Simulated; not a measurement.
This input for LaNi₂Si₂ in the ThCr2Si2-type structure was spoiled on purpose:

```yaml
crystal:
  lattice:
    - [-2.0595336097, 2.0595336097, 4.8452063868]
    - [2.0595336097, -2.0595336097, 4.8452063868]
    - [2.0595336097, 2.0595336097, -4.8452063868]
  atoms:
    - { symbol: La, position: [0.0, 0.0, 0.0] }
    - { symbol: Ni, position: [0.75, 0.25, 0.5], spin: 0.8 }
    - { symbol: Ni, position: [0.25, 0.75, 0.5], spin: 0.8 }
    - { symbol: Si, position: [0.3671033456, 0.3671033456, 0.0] }
    - { symbol: Si, position: [0.6328966544, 0.6328966544, 0.0] }
basis:
  ecutwfc: 420
  ecutrho_ratio: 4
kpoints:
  mp_grid: { grid: [10, 10, 10] }
hamiltonian:
  xc: pbe
scf:
  occupations: { method: gaussian, width: 0.05 }
  NELM: 400
  max_iter: 75
output:
  forces: true
  stress: true
magnetization:
  spin_polarized: true
```

Launched as:
```sh
dft run input.yaml --threads 4 --pin off --max-ram 8192MiB --backend cpu --events-out ev --progress --plain --runs-dir out
```

Question: What is wrong with it?

Answer: A keyword of another program. Against the sound input: scf.NELM: 400 (the cap on iterations is only a precaution).

What the program printed:

```
Error: YAML parse error: error: line 21 column 3: unknown field `NELM`, expected one of max_iter, algorithm, n_extra_bands, self_checks, convergence, lower_state_search, omitted_lower_state_checks, lower_solution_reach, mixing, occupations, eigensolver, initial_density, exx
  --> <input>:21:3
   |
```

The input was refused before any iteration. Run time: 0.02 s on 4 threads of Arm Neoverse V1, with other jobs on the host, peak memory 0.021 GiB. The run before the change (PBE, 420 eV, 10×10×10 mesh) gave:

```tsv
run	P (GPa)	gap on the mesh (eV)	cell moment (μB)	largest force component (eV/Å)
sound	0.0	metal	0.00	0.000
```

The two runs also differ in their start: the sound one had the moments 0.00, 0.05, 0.05, 0.00, 0.00 μB typed, and went on from the state of an earlier run.

The start was a prototype's sites filled with these elements; the Crystallography Open Database holds the compound in this structure.
